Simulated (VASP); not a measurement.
Crystal: ZnCdTeSe (an interface model).

```
CELL_PARAMETERS angstrom
4.30557 0.00000 0.00000
0.00000 6.08900 0.00000
0.00000 0.00000 17.10976
ATOMIC_POSITIONS crystal
Cd 0.00000 0.01661 0.00010
Cd 0.50000 0.52182 0.12251
Cd 0.00000 0.02182 0.25249
Cd 0.50000 0.51661 0.37490
Se 0.50000 0.26793 0.99745
Se 0.00000 0.77058 0.12677
Se 0.50000 0.27058 0.24823
Se 0.00000 0.76793 0.37755
Zn 0.00000 0.98240 0.49799
Zn 0.50000 0.48113 0.62728
Zn 0.00000 0.98113 0.74772
Zn 0.50000 0.48240 0.87701
Te 0.50000 0.22975 0.50259
Te 0.00000 0.72978 0.62307
Te 0.50000 0.22978 0.75193
Te 0.00000 0.72975 0.87241
```

The cell was built by a generator and needn't be a form met in nature.

Base run:

```yaml
Program: VASP 6.6.1
Functional: PBEsol
Potentials_or_basis: VASP PAW PBE potentials, release 64 (Cd, Se, Zn, Te)
Cutoff: 520 eV
k_mesh: 6 × 4 × 2
Occupations: gaussian, width 0.02 eV
Spin: no spin polarisation
```

Its results: band gap on the k mesh 0.57 eV, direct; pressure 0.1 GPa; largest force 0.028 eV/Å.

Task: The run is repeated on the same cell with these changes: functional from PBEsol to PBE; k mesh from 6 × 4 × 2 to 4 × 3 × 1. What comes out?

Result: Band gap on the k mesh 0.66 eV, direct; pressure 3.0 GPa; largest force 0.037 eV/Å.

Several settings changed at once, so the effect can't be laid on one alone.

Caveats: spin-orbit coupling is left out, which moves the levels of the heavy elements; the PAW data sets were made with another functional, which shifts forces and pressure a little (some runs).

A k mesh can miss the band edges.

Not every run made on this cell is shown here.

Wall-clock times with 16 atoms in the input: PBE single point, 2.6 min; PBEsol single point, 11 min. They ran on one MPI rank of Intel Xeon 6975P-C (Granite Rapids). Launch command: `mpirun -np 1 vasp_std > vasp.out`. The times give a sense of scale, and aren't a controlled comparison. The hosts were shared, so the times are rough.
